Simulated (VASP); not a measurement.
# NaI: convergence, equation of state

NaI, Fm-3m (no. 225), 2 atoms in the cell. PBE; PAW potentials I, Na_pv (PBE set). VASP 6.6.1.

Wanted: equilibrium volume within 0.2 %; bulk modulus within 1 %.

What the run is for: equation of state.

Caution: some rows' minima lie outside the volumes run, so their values are extrapolated.

The series start from Plane-wave cutoff (eV): 340; k-point mesh: 6 × 6 × 6; Volumes: 5 from 0.92 to 1.08; Aspherical gradient terms in the spheres (LASPH): yes; Start of each volume: each volume from scratch; Electronic threshold (eV): 1e-6. Each series keeps the choices made before it, and each single choice may use up half of a tolerance. Times cover all steps of a run.

## Plane-wave cutoff (eV)

| Plane-wave cutoff (eV) | Equilibrium volume (Å³/atom) | Bulk modulus (GPa) | Time (s) |
|---|---|---|---|
| 210 | 34.77 | 19.12 | 12 |
| 260 | 34.78 | 16.24 | 13 |
| 300 | 34.81 | 15.13 | 19 |
| 340 | 34.82 | 15.11 | 19 |
| 390 | 34.82 | 15.02 | 22 |
| 460 | 34.83 | 15.12 | 22 |
| 550 | 34.84 | 15.13 | 29 |
| 650 (reference) | 34.83 | 15.1 | 41 |

Chosen: 460, the loosest value from which every tighter one stays within half of the tolerance.

## k-point mesh

| k-point mesh | Equilibrium volume (Å³/atom) | Bulk modulus (GPa) | Time (s) |
|---|---|---|---|
| 2 × 2 × 2 | 39.68 | 11.92 | 13 |
| 3 × 3 × 3 | 35.5 | 14.74 | 13 |
| 4 × 4 × 4 | 34.94 | 15.08 | 16 |
| 5 × 5 × 5 | 34.85 | 15.12 | 17 |
| 6 × 6 × 6 | 34.83 | 15.12 | 22 |
| 8 × 8 × 8 | 34.83 | 15.08 | 31 |
| 9 × 9 × 9 (reference) | 34.83 | 15.11 | 34 |

Chosen: 5 × 5 × 5.

## Volumes

| Volumes | Equilibrium volume (Å³/atom) | Bulk modulus (GPa) | Time (s) |
|---|---|---|---|
| 5 from 0.88 to 1.12 | 34.85 | 15.13 | 18 |
| 5 from 0.92 to 1.08 | 34.85 | 15.12 | 17 |
| 7 from 0.91 to 1.09 (reference) | 34.85 | 15.13 | 25 |

Chosen: 5 from 0.88 to 1.12.

## Aspherical gradient terms in the spheres (LASPH)

| Aspherical gradient terms in the spheres (LASPH) | Equilibrium volume (Å³/atom) | Bulk modulus (GPa) | Time (s) |
|---|---|---|---|
| yes | 34.85 | 15.13 | 18 |
| no | 34.85 | 15.13 | 16 |

Chosen: yes; no other choice that stays within half of the tolerance saves 30 % of the time.

## Start of each volume

| Start of each volume | Equilibrium volume (Å³/atom) | Bulk modulus (GPa) | Time (s) |
|---|---|---|---|
| each volume from scratch | 34.85 | 15.13 | 18 |
| orbitals of the volume before (WAVECAR) | 34.85 | 15.13 | 17 |

Chosen: each volume from scratch.

## Electronic threshold (eV)

| Electronic threshold (eV) | Equilibrium volume (Å³/atom) | Bulk modulus (GPa) |
|---|---|---|
| 0.001 | 34.85 | 15.13 |
| 0.0001 | 34.85 | 15.13 |
| 1e-5 | 34.85 | 15.13 |
| 1e-6 | 34.85 | 15.13 |
| 1e-7 (reference) | 34.85 | 15.13 |

Chosen: 0.001.

## All choices together

| Input | Equilibrium volume (Å³/atom) | Bulk modulus (GPa) | Time (s) |
|---|---|---|---|
| the program's defaults (naive) | 34.84 | 17.95 | 5.2 |
| chosen settings | 34.85 | 15.13 | 17 |
| reference settings throughout | 34.83 | 15.12 | 127 |

The tolerance is met.

## The input

INCAR:
```
SYSTEM = NaI
GGA      = PE             ! functional
ISMEAR   = 0              ! smearing method
SIGMA    = 0.03           ! smearing width, eV
LWAVE    = .False.        ! write WAVECAR
LCHARG   = .False.        ! write CHGCAR
ISIF     = 2              ! what is computed and relaxed
NSW      = 0              ! ionic steps
PREC     = Accurate       ! precision mode
LASPH    = .True.         ! aspherical terms in the spheres
LREAL    = .False.        ! projectors in reciprocal space
ALGO     = Normal         ! electronic algorithm
EDIFF    = 0.001          ! SCF threshold, eV
NELM     = 120            ! most SCF steps
GGA_COMPAT= .False.      
ENCUT    = 460            ! plane-wave cutoff, eV
EFERMI   = MIDGAP        
```

KPOINTS:
```
Automatic mesh
0
Gamma
  5 5 5
  0 0 0
```

POSCAR.step1:
```
NaI
1.0
    0.0000000000      3.1013902451      3.1013902451
    3.1013902451      0.0000000000      3.1013902451
    3.1013902451      3.1013902451      0.0000000000
I Na
1 1
Direct
    0.5000000000      0.5000000000      0.5000000000
    0.0000000000      0.0000000000      0.0000000000
```

POSCAR.step2:
```
NaI
1.0
    0.0000000000      3.1703324822      3.1703324822
    3.1703324822      0.0000000000      3.1703324822
    3.1703324822      3.1703324822      0.0000000000
I Na
1 1
Direct
    0.5000000000      0.5000000000      0.5000000000
    0.0000000000      0.0000000000      0.0000000000
```

POSCAR.step3:
```
NaI
1.0
    0.0000000000      3.2364000000      3.2364000000
    3.2364000000      0.0000000000      3.2364000000
    3.2364000000      3.2364000000      0.0000000000
I Na
1 1
Direct
    0.5000000000      0.5000000000      0.5000000000
    0.0000000000      0.0000000000      0.0000000000
```

POSCAR.step4:
```
NaI
1.0
    0.0000000000      3.2998749385      3.2998749385
    3.2998749385      0.0000000000      3.2998749385
    3.2998749385      3.2998749385      0.0000000000
I Na
1 1
Direct
    0.5000000000      0.5000000000      0.5000000000
    0.0000000000      0.0000000000      0.0000000000
```

POSCAR.step5:
```
NaI
1.0
    0.0000000000      3.3609975822      3.3609975822
    3.3609975822      0.0000000000      3.3609975822
    3.3609975822      3.3609975822      0.0000000000
I Na
1 1
Direct
    0.5000000000      0.5000000000      0.5000000000
    0.0000000000      0.0000000000      0.0000000000
```

Commands (each step's output is kept before the next begins):
```
cat potpaw_PBE.64/I/POTCAR potpaw_PBE.64/Na_pv/POTCAR > POTCAR
cp POSCAR.step1 POSCAR
mpirun -np 1 vasp_std > vasp.out
cp POSCAR.step2 POSCAR
mpirun -np 1 vasp_std > vasp.out
cp POSCAR.step3 POSCAR
mpirun -np 1 vasp_std > vasp.out
cp POSCAR.step4 POSCAR
mpirun -np 1 vasp_std > vasp.out
cp POSCAR.step5 POSCAR
mpirun -np 1 vasp_std > vasp.out
```

The chosen input took VASP 6.6.1 17 s on 1 core (Intel Xeon 6975P-C (Granite Rapids)), a shared host.

## An input that fails: cutoff far too low, on coarse grids (PREC = Low)

It runs to its end, but against the unchanged starting input it is off by 0.64 % in the equilibrium volume, 874 % in the bulk modulus.

Changes against the starting input:
```
(all steps)
- PREC = Accurate
- NELM = 120
- ENCUT = 340
+ PREC = Low
+ NELM = 90
+ ENCUT = 160
```
